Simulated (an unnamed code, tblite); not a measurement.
## A script for LaN (GFN1-xTB)

These are simulated results from tblite 0.8.0, not measurements. The cell was built from a prototype and was relaxed with r2SCAN in plane waves (unnamed code). It may be hypothetical. It is a single sheet, repeated along a and b, with vacuum along c. All runs are without spin polarisation.

In-plane lattice: a = 4.039 Å, b = 4.039 Å, γ = 120.0°; thickness between the outer nuclei 0.01 Å. La is surrounded by 3 N at 2.33 Å; N is surrounded by 3 La at 2.33 Å.

tblite solves periodic systems at the zone centre alone, so the script builds a cluster of 3×3×1 conventional cells (18 atoms), which folds in a coarse mesh of k points.

run.py reads:

```python
import json
from ase import Atoms
from ase.build import make_supercell
from ase.units import Bohr, GPa, Hartree
from tblite.interface import Calculator

atoms = Atoms(['La', 'N'],
              cell=[[4.03949529, 0.0, 0.0], [-2.01974764, 3.49830554, 0.0], [0.0, 0.0, 24.6]],
              scaled_positions=[[0.333333333, 0.666666667, 0.333224924], [0.666666667, 0.333333333, 0.333441743]],
              pbc=True)
cluster = make_supercell(atoms, [[3, 0, 0], [0, 3, 0], [0, 0, 1]])
calc = Calculator('GFN1-xTB', cluster.numbers, cluster.positions / Bohr, lattice=cluster.cell[:] / Bohr, periodic=cluster.pbc)
calc.set('temperature', 0.02 / Hartree)
calc.set('max-iter', 150)
res = calc.singlepoint()
levels = res.get('orbital-energies') * Hartree
nv = round(res.get('orbital-occupations').sum() / 2)
cells = len(cluster) // len(atoms)
out = {'energy_per_cell': res.get('energy') * Hartree / cells, 'homo': levels[nv - 1], 'lumo': levels[nv],
       'stress': (-res.get('virial') * Hartree / cluster.get_volume() / GPa).tolist(), 'charges': res.get('charges')[:len(atoms)].tolist(), 'electrons': 2 * nv / cells}
json.dump(out, open('results.json', 'w'))
for key, value in out.items():
    print(key, value)
```

Command: `python run.py`.

What it printed:

```
------------------------------------------------------------
  cycle        total energy    energy error   density error
------------------------------------------------------------
      1     -20.26715300456  -2.0236322E+01   1.6410395E+00
      2     -33.66403890881  -1.3396886E+01   3.0456907E+00
      3     -30.56292653223   3.1011124E+00   9.8258382E-01
      4     -33.69566684289  -3.1327403E+00   6.5653462E-01
      5     -30.86856314574   2.8271037E+00   6.8758955E-01
      6     -34.52893109032  -3.6603679E+00   1.8584296E-01
      7     -34.60051843218  -7.1587342E-02   1.4446858E-01
      8     -34.57642554345   2.4092889E-02   1.4692429E-01
      9     -34.58200425389  -5.5787104E-03   1.4567702E-01
     10     -34.57010348292   1.1900771E-02   1.4925283E-01
     11     -34.53597320575   3.4130277E-02   1.6236982E-01
     12     -34.59576244703  -5.9789241E-02   1.3872392E-01
     13     -34.48605351193   1.0970894E-01   1.6737481E-01
     14     -34.47047470988   1.5578802E-02   1.7776250E-01
     15     -34.50316990986  -3.2695200E-02   1.5849408E-01
     16     -34.62478221031  -1.2161230E-01   4.9189057E-02
     17     -34.62938949823  -4.6072879E-03   3.5586276E-02
     18     -34.60915457981   2.0234918E-02   7.1479708E-02
     19     -34.62903992523  -1.9885345E-02   3.7267713E-02
     20     -34.63632642545  -7.2865002E-03   8.3693027E-03
     21     -34.63668375198  -3.5732652E-04   5.5820343E-03
     22     -34.63663545765   4.8294322E-05   7.3105225E-03
     23     -34.63678920937  -1.5375171E-04   4.5704079E-03
     24     -34.63681209483  -2.2885464E-05   3.9149050E-03
     25     -34.63688317601  -7.1081179E-05   2.4171993E-03
     26     -34.63690257723  -1.9401226E-05   1.5409318E-03
     27     -34.63691216003  -9.5827934E-06   8.7828281E-04
     28     -34.63691574174  -3.5817124E-06   4.9787120E-04
     29     -34.63691718782  -1.4460792E-06   1.9922861E-04
     30     -34.63691735907  -1.7124780E-07   1.3518611E-04
     31     -34.63691734846   1.0610243E-08   1.5513875E-04
     32     -34.63691736484  -1.6385229E-08   1.4745686E-04
     33     -34.63691747601  -1.1116486E-07   5.3625779E-05
     34     -34.63691747957  -3.5610128E-09   4.7252137E-05
     35     -34.63691749072  -1.1148011E-08   1.2251963E-05
------------------------------------------------------------

energy_per_cell -104.72428139267012
homo -8.633552879948091
lumo -8.633550974104027
stress [[0.2700394562364127, -8.850955200425912e-06, -2.9695589995161775e-10], [-8.850955200401687e-06, 0.27002922667788154, 1.6614271542317232e-10], [-2.969559001044943e-10, 1.6614271542006233e-10, 0.024526211728499944]]
charges [0.7322270897626681, -0.7322190720911088]
electrons 8.0
```

The cycle table is in hartree for the whole cluster, and the lines after it are in eV (the energy for one cell). The printed stress is in GPa and positive in compression, and the pressure is its mean diagonal, here averaged over the vacuum too.

GFN1-xTB gives no gap at the points read. On the same cell, plane-wave PBE (unnamed code, 12×12×1 k points and the special points) gives no gap (an overlap of 0.19 eV at the points read) and r2SCAN no gap (an overlap of 0.02 eV at the points read); on shared hosts these took about 13 and 38 core-seconds on the 2-atom cell. Spin-orbit coupling, left out in all these runs, can cut or reorder the gap by tenths of an eV, up to about 1 eV with Pb or Bi.

xTB was fitted mostly to molecules, and a small cluster samples few k points, so gaps, pressures and kinks along a curve can be far from a solid's.

The runs are scalar-relativistic, without spin-orbit coupling.
